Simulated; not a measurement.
The calculation used DFT PBE, scalar-relativistic, plane waves, PAW. Settings: cutoff 420 eV, Γ-centred meshes spaced at most about 0.3 Å⁻¹, and about 0.25 Å⁻¹ or finer for metals (2π included), Gaussian smearing. No spin polarisation.

Temperature and zero-point effects are left out.

**Question.** Order these relaxed structures of Sc3TiSe by energy, lowest first, with the energy over the lowest of them.
A.

Space group Pm-3m (No. 221). a = 5.016 Å, b = 5.016 Å, c = 5.016 Å, α = 90.00°, β = 90.00°, γ = 90.00°
| atom | site | symmetry | x | y | z |
| --- | --- | --- | --- | --- | --- |
| Sc | 3d | 4/mm.m | 0.0000 | 0.0000 | 0.5000 |
| Ti | 1a | m-3m | 0.0000 | 0.0000 | 0.0000 |
| Se | 1b | m-3m | 0.5000 | 0.5000 | 0.5000 |

B.

Space group P6/mmm (No. 191). a = 6.054 Å, b = 6.054 Å, c = 4.725 Å, α = 90.00°, β = 90.00°, γ = 120.00°
```csv
atom,site,symmetry,x,y,z
Sc,3f,mmm,0.5000,0.0000,0.0000
Ti,1a,6/mmm,0.0000,0.0000,0.0000
Se,1b,6/mmm,0.0000,0.0000,0.5000
```

C.

Space group Pm-3m (No. 221). a = 4.987 Å, b = 4.987 Å, c = 4.987 Å, α = 90.00°, β = 90.00°, γ = 90.00°
| atom | site | symmetry | x | y | z |
| --- | --- | --- | --- | --- | --- |
| Sc | 3c | 4/mm.m | 0.0000 | 0.5000 | 0.5000 |
| Ti | 1a | m-3m | 0.0000 | 0.0000 | 0.0000 |
| Se | 1b | m-3m | 0.5000 | 0.5000 | 0.5000 |

**Answer.** C (0 meV/atom), B (559 meV/atom), A (570 meV/atom). Forms: C antiperovskite type, Pm-3m; B P6/mmm; A antiperovskite type, Pm-3m. Counting Sc or Ti atoms around Se (for each partner element, those within 1.25 times its shortest distance or 1.15 times the sum of covalent radii, where it is the nearest in units of that sum or under 1.3; the shortest distance is added where it is long for a bond): C has Se 6; B has Se 2; A has Se 12 from 3.5 Å. All come from invented guesses.

The k mesh leaves some 4 meV/atom of noise in the energy of each metallic cell. Cells relaxed within their symmetry can be saddle points. Some types were kept out of the candidates beforehand, so the set may lack a known form.
